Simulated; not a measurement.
# Equation of state of iron, diamond

Level of theory: DFT, LDA (PW92), plane waves (420 eV) with PAW, scalar-relativistic. (PAW data from PBE, frozen cores regenerated.)

The cell is scaled uniformly from the relaxed one, with fractional coordinates and shape fixed. Energies are extrapolated to zero smearing, pressures are those at the given smearing. Magnetic state: non-magnetic.

```json
{"V (Å³/atom)": "11.822", "E − E₀ (meV/atom)": "143.0", "P (GPa)": "32.17"}
{"V (Å³/atom)": "12.359", "E − E₀ (meV/atom)": "58.3", "P (GPa)": "18.99"}
{"V (Å³/atom)": "12.897", "E − E₀ (meV/atom)": "13.2", "P (GPa)": "8.43"}
{"V (Å³/atom)": "13.434", "E − E₀ (meV/atom)": "0.0", "P (GPa)": "-0.06"}
{"V (Å³/atom)": "13.971", "E − E₀ (meV/atom)": "12.3", "P (GPa)": "-6.88"}
{"V (Å³/atom)": "14.509", "E − E₀ (meV/atom)": "45.2", "P (GPa)": "-12.36"}
{"V (Å³/atom)": "15.046", "E − E₀ (meV/atom)": "94.6", "P (GPa)": "-16.77"}
```

Question: Fit a third-order Birch-Murnaghan equation.

Answer: V₀ = 13.42 Å³/atom, B₀ = 190 GPa, B₀′ = 4.4.

Timing: 7 timed runs behind this (inputs of 2 atoms) took 4.3 to 6.7 s of wall time each (median 5 s), on 2 threads of Intel Xeon Platinum 8488C (Sapphire Rapids). The hosts were shared, so the times are rough. The program was a development build.
